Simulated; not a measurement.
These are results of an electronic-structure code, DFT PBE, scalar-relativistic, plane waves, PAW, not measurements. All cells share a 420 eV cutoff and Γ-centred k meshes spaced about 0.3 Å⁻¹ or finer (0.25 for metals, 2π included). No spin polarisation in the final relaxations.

All energies are static (0 K, no zero-point motion). All come from trial cells, and lower structures may exist.

Problem. Which of these relaxed structures of Mg4CdS3 is the lowest in energy?
A.

```
CELL_PARAMETERS angstrom
3.90152 -5.52956 0.00000
3.90152 5.52956 0.00000
0.00000 0.00000 3.68447
ATOMIC_POSITIONS crystal
Mg 0.26210 0.73790 0.00000
Mg 0.27021 0.27021 0.50000
Mg 0.72979 0.72979 0.50000
Mg 0.73790 0.26210 0.00000
Cd 0.00000 0.00000 0.00000
S 0.50000 0.50000 0.00000
S 0.50000 0.00000 0.50000
S 0.00000 0.50000 0.50000
```

B.

```
CELL_PARAMETERS angstrom
3.62919 0.00000 0.00000
-1.81460 3.14297 0.00000
0.00000 0.00000 13.91122
ATOMIC_POSITIONS crystal
Mg 0.33333 0.66667 0.60912
Mg 0.66667 0.33333 0.39088
Mg 0.66667 0.33333 0.16653
Mg 0.33333 0.66667 0.83347
Cd 0.00000 0.00000 0.00000
S 0.66667 0.33333 0.72131
S 0.33333 0.66667 0.27869
S 0.00000 0.00000 0.50000
```

C.

```
CELL_PARAMETERS angstrom
3.60699 0.00000 0.00000
0.00000 3.60991 0.00000
0.00000 0.00000 14.20596
ATOMIC_POSITIONS crystal
Mg 0.00000 0.00000 0.66905
Mg 0.50000 0.00000 0.15545
Mg 0.50000 0.50000 0.82427
Mg 0.00000 0.50000 0.31730
Cd 0.00000 0.00000 0.91341
S 0.50000 0.00000 0.33777
S 0.50000 0.50000 0.64548
S 0.00000 0.50000 0.13727
```

Solution. B. It has space group P-3m1 (No. 164); the next, C, with space group Pmm2 (No. 25), lies 141 meV/atom higher. Counting S atoms around Cd and Mg (those within 1.25 times the shortest such distance or 1.15 times the sum of covalent radii; the shortest distance is added where it is long for a bond; a slash parts the counts of unlike sites), the lowest has Mg 3/6, Cd 6 from 4.4 Å and the next has Mg 1/4/5, Cd 2 from 3.7 Å.

No dispersion correction is applied, so the spacing and binding between layers, chains or molecules are poorly described (Pmm2), and this can change margins and order among such cells. With atoms moved at random, P-3m1 came back. Without a clear test, and held by symmetry: Pmm2 and Cmmm. Some candidate types were left out of the draw beforehand, so a known form may be missing.

Timing: 6 of the runs behind this (PBE cell relaxation; inputs of 8 atoms) took 25 s to 16 min of wall time each (median 2.6 min), on one thread of Arm Neoverse V2. Launch command: `dft run input.yaml --threads 1 --pin off --max-ram 2560MiB --backend cpu --events-out ev --progress --plain --runs-dir out`. The hosts were shared, and the program was a development build.
